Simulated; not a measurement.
# What DFT gives for CrF$_{3}$

```yaml
crystal:
  lattice:
    - [3.83081, 0.00000, 0.00000]
    - [0.00000, 3.83081, 0.00000]
    - [0.00000, 0.00000, 3.83081]
  atoms:
    - { symbol: Cr, position: [0.00000, 0.00000, 0.00000] }
    - { symbol: F, position: [0.50000, 0.00000, 0.00000] }
    - { symbol: F, position: [0.00000, 0.50000, 0.00000] }
    - { symbol: F, position: [0.00000, 0.00000, 0.50000] }
```

Single point with PBE, with U_eff = 7.29 eV on Cr d (all-electron-ortho-atomic projectors), spin-orbit coupling. Cutoff 420 eV, PAW datasets, 6×6×6 Γ-centred k mesh, fermi-dirac filling (width 0.0561 eV).

The state carries no moments; the state need not be the lowest.

Stress: The pressure is 2.9 GPa (compression positive), so with the atoms held at these fractions the cell would first expand. The principal stresses 1.6, 1.6, 5.3 GPa differ, so its shape would change too.
At the Fermi level: It is a metal, with about 1.8 states/eV a cell as the mean within 0.25 eV of the Fermi level, mostly Cr d (73 %) and F p (25 %).
Charges: Bader charges in e: Cr +2.09, F -0.73 to -0.68. In the mean Cr gives up most and F takes most.

Origin: a known structure type with other elements, at an estimated volume, so it need not be a known compound. Caveats: started without moments under time reversal, so no moment could form.

Time and hardware: the run behind this (4 atoms in its input) took 1.9 min (wall time) on 2 threads of Arm Neoverse V2. Command: `dft run input.yaml --threads 2 --pin off --max-ram 5120MiB --backend cpu --events-out ev --progress --plain --runs-dir out`. The host was shared with other jobs. The program was a development build.
